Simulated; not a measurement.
input.yaml

```yaml
crystal:
  lattice:
    - [2.5082139521, 0.0, 0.0]
    - [-1.254106976, 2.1721770007, 0.0]
    - [0.0, 0.0, 8.1484242722]
  atoms:
    - { symbol: Mn, position: [1.0, 1.0, 1.0], spin: 0.9 }
    - { symbol: Mn, position: [1.0, 1.0, 0.5], spin: 0.9 }
    - { symbol: Mn, position: [0.3333333333, 0.6666666667, 0.25], spin: -0.799 }
    - { symbol: Mn, position: [0.6666666667, 0.3333333333, 0.75], spin: -0.799 }
hamiltonian:
  xc: rpbe
  pseudopotentials:
    kind: paw
    paw:
      Mn: "pseudopotentials/Mn.paw"
basis:
  ecutwfc: 420
  fft_grid_basis: typed
kpoints:
  mp_grid: { grid: [19, 19, 5], shift: [0, 0, 0] }
magnetization:
  spin_polarized: true
scf:
  occupations: { method: fermi_dirac, width: 0.05 }
```

Output

```
Engine: dft, aarch64-unknown-linux-gnu
Pseudopotentials: kind: paw
Pseudopotential: Mn, paw, valence charge 15, recommended cutoff 420 eV (normal) 
Functional definition: RPBE
  parameter kappa = 0.804
  parameter beta = 0.06672455060314922
  exchange = rpbe_x(kappa = kappa, mu = beta*pi^2/3)
  correlation = pbe_c(beta = beta)
Crystal: 4 atoms, lattice volume = 44.395 Å³
Basis set: ecut = 420 eV, 873 PW (Γ)
Bands: 39, of which v1, the nominal top of the filled ones, is band 30 counted from 1 (29 counted from 0)
Symmetry: 24 space group operations
Space group: P63/mmc (ITA 194), of the structure as read, at distance tolerance 3.5e-5 Å
Magnetic group: BNS 194.263 (UNI 1493), of the structure as read, at distance tolerance 3.5e-5 Å
k-points: 120 of 1805
Non-local potential: Mn, projectors of the file, l = 0: 3, l = 1: 2, l = 2: 3, l = 3: 1
PAW form: soft (Blöchl's): semilocal exchange-correlation on the pseudo side does not see the compensation charge
PAW frozen core: Mn, regenerated for the run's functional, and the local potential with it (the file was generated under x = pbe(κ = 0.804, μ = 0.2195149727645171), c = pbe(β = 0.06672455060314922))
PAW one-centre angular grid: Mn, 590 points (default); XC on 64 Gauss nodes
Initial density: superposition of atomic densities (chi_scale 0.1, normalization cell)
Starting moments: Σ|m| = 3.398 μB on 4 of 4 sites
Initial wavefunctions: pseudopotential atomic-orbital guess
Functional: x = rpbe, c = pbe(β = 0.06672455060314922)
SCF iter   1: F=—  HF=-15615.383862 eV  |F-HF|=—  |Δ(HF+E_count)|=         —  Δρ=9.72e-2 (↑9.72e-2 ↓9.65e-2)  dr2=7.55e0  dr2_m=1.42e0  M=0.184 μB ∫|m|=1.071 μB  β_m=0.30  ethr=3.10e-3  ⟨swp⟩=4.3  Hψ=29078  notcnv=0
Mixer restart at iter 1: flushing history
SCF iter   2: F=—  HF=-15611.598035 eV  |F-HF|=—  |Δ(HF+E_count)|=    3.79e0  Δρ=4.39e-2 (↑4.30e-2 ↓4.39e-2)  dr2=1.34e0  dr2_m=3.84e-1  M=0.207 μB ∫|m|=1.450 μB  β_m=0.40  ethr=3.10e-3  ⟨swp⟩=3.3  Hψ=18694  notcnv=0  defer=281
SCF iter   3: F=—  HF=-15612.338057 eV  |F-HF|=—  |Δ(HF+E_count)|=   7.40e-1  Δρ=9.96e-3 (↑9.96e-3 ↓9.48e-3)  dr2=3.78e-2  dr2_m=9.33e-3  M=0.201 μB ∫|m|=1.989 μB  β_m=0.54  ethr=2.24e-3  ⟨swp⟩=2.0  Hψ=14242  notcnv=0  defer=281
SCF iter   4: F=—  HF=-15613.262927 eV  |F-HF|=—  |Δ(HF+E_count)|=   9.25e-1  Δρ=1.70e-2 (↑7.36e-3 ↓1.70e-2)  dr2=1.33e-1  dr2_m=3.34e-2  M=0.153 μB ∫|m|=2.317 μB  β_m=0.54  ethr=6.31e-5  ⟨swp⟩=3.0  Hψ=20736  notcnv=0  defer=231
SCF iter   5: F=—  HF=-15613.392897 eV  |F-HF|=—  |Δ(HF+E_count)|=   1.30e-1  Δρ=1.88e-2 (↑1.88e-2 ↓6.78e-3)  dr2=1.47e-1  dr2_m=4.49e-2  M=0.209 μB ∫|m|=2.476 μB  β_m=0.45  ethr=6.31e-5  ⟨swp⟩=3.0  Hψ=18204  notcnv=1  defer=213
SCF iter   6: F=—  HF=-15613.548538 eV  |F-HF|=—  |Δ(HF+E_count)|=   1.56e-1  Δρ=8.57e-3 (↑8.57e-3 ↓7.36e-3)  dr2=2.38e-3  dr2_m=2.52e-2  M=0.183 μB ∫|m|=2.899 μB  β_m=0.73  ethr=6.31e-5  ⟨swp⟩=2.7  Hψ=18423  notcnv=0  defer=204
SCF iter   7: F=—  HF=-15613.557210 eV  |F-HF|=—  |Δ(HF+E_count)|=   8.67e-3  Δρ=4.84e-3 (↑4.84e-3 ↓3.50e-3)  dr2=5.30e-3  dr2_m=5.97e-3  M=0.182 μB ∫|m|=3.352 μB  β_m=0.86  ethr=3.97e-6  ⟨swp⟩=2.3  Hψ=19137  notcnv=0  defer=203
SCF iter   8: F=—  HF=-15613.559778 eV  |F-HF|=—  |Δ(HF+E_count)|=   2.57e-3  Δρ=9.52e-4 (↑9.52e-4 ↓8.19e-4)  dr2=1.00e-3  dr2_m=1.84e-4  M=0.173 μB ∫|m|=3.703 μB  β_m=0.77  ethr=3.97e-6  ⟨swp⟩=2.0  Hψ=16229  notcnv=0  defer=203
SCF iter   9: F=—  HF=-15613.559641 eV  |F-HF|=—  |Δ(HF+E_count)|=   1.37e-4  Δρ=8.84e-4 (↑8.84e-4 ↓5.53e-4)  dr2=9.62e-5  dr2_m=1.87e-4  M=0.163 μB ∫|m|=3.777 μB  β_m=0.82  ethr=1.67e-6  ⟨swp⟩=2.0  Hψ=14587  notcnv=0  defer=203
SCF iter  10: F=—  HF=-15613.559954 eV  |F-HF|=—  |Δ(HF+E_count)|=   3.13e-4  Δρ=2.11e-4 (↑1.07e-4 ↓2.11e-4)  dr2=1.20e-5  dr2_m=7.31e-6  M=0.165 μB ∫|m|=3.709 μB  β_m=0.91  ethr=1.60e-7  ⟨swp⟩=2.5  Hψ=17365  notcnv=0  defer=203
SCF iter  11: F=—  HF=-15613.559961 eV  |F-HF|=—  |Δ(HF+E_count)|=   6.57e-6  Δρ=7.14e-5 (↑2.77e-5 ↓7.14e-5)  dr2=1.92e-6  dr2_m=4.93e-7  M=0.164 μB ∫|m|=3.714 μB  β_m=0.87  ethr=2.01e-8  ⟨swp⟩=2.0  Hψ=12585  notcnv=0  defer=203
SCF iter  12: F=—  HF=-15613.559960 eV  |F-HF|=—  |Δ(HF+E_count)|=   7.19e-7  Δρ=4.22e-5 (↑4.22e-5 ↓4.05e-5)  dr2=5.00e-8  dr2_m=6.82e-7  M=0.164 μB ∫|m|=3.713 μB  β_m=0.91  ethr=3.21e-9  ⟨swp⟩=2.1  Hψ=13438  notcnv=0  defer=203
SCF iter  13: F=—  HF=-15613.559960 eV  |F-HF|=—  |Δ(HF+E_count)|=  6.62e-10  Δρ=1.93e-5 (↑1.22e-5 ↓1.93e-5)  dr2=2.82e-8  dr2_m=9.81e-8  M=0.164 μB ∫|m|=3.710 μB  β_m=0.87  ethr=8.34e-11  ⟨swp⟩=2.6  Hψ=17364  notcnv=0  defer=203
SCF iter  14: F=-15613.559960 eV  HF=-15613.559960 eV  |F-HF|=3.85e-9  |Δ(HF+E_count)|=   1.31e-9  Δρ=2.32e-6 (↑2.32e-6 ↓1.84e-6)  dr2=4.52e-9  dr2_m=7.65e-10  M=0.164 μB ∫|m|=3.710 μB  ethr=4.70e-11  ⟨swp⟩=1.0  Hψ=23928  notcnv=0
SCF 1 converged in 14 iterations: F = -15613.559960 eV  dr2 = 4.52e-9
SCF converged after 14 iterations
Magnetization: 0.1637 μB (30.0818 up, 29.9182 down)
Absolute magnetization: 3.7104 μB (∫|ρ↑−ρ↓|, with the PAW one-centre terms)
Spin contamination: 0.9760 ħ² per cell (⟨S²⟩ above its minimum at these occupations)
Per-site moments (μB) at R_I (Å): [(0.9286283241192793, 1.0309898344284585), (0.9286283241192799, 1.0309898344284585), (-0.8481795535788209, 1.0309898344284585), (-0.8481795535788206, 1.0309898344284585)]
Free energy (F): -15613.559960 eV
Harris-Foulkes:  -15613.559960 eV  (|F-HF|=3.85e-9)
Internal energy: -15613.522138 eV  (E = F + TS)
E sigma→0 (E₀):  -15613.541049 eV
Entropy (-TS):   -0.037822 eV (-9.455 meV/atom)
Fermi energy:    19.662218 eV
--- Per-component energies (eV) ---
  E_band       = -665.599279
  E_kinetic    = 1229.858998
  E_local      = -6383.717933  (includes V_loc(G=0)·N_el)
  E_nonlocal   = 944.614301
  E_hartree    = 2653.503227
  E_xc         = -462.057833
  E_vxc        = -591.331456  (∫ρ·V_xc dr)
  E_paw        = -5205.394823  (= ΣΔE_a)
  E_vpaw       = -1172.024307  (= ΣTr[D̂ρ^β])
  E_aug_tail   = -0.000034  (compensation charges beyond the density's cutoff)
  E_ewald      = -8390.129291
  E_core_change = -0.198751  (= ΣΔE_core)
  E_smearing   = -0.037822  (= −TS)
  E_closure    = -0.000000  (closes the sum)
  Σ components = -15613.559960   (vs F -15613.559960, Δ=0.00e0)
```

Command:

```sh
dft run input.yaml --threads 2 --pin off --max-ram 5120MiB --backend cpu --events-out ev --progress --plain --runs-dir out
```

On 2 threads of Arm Neoverse V1 (shared host) this took about 24 s of wall time and 46 s of CPU time.
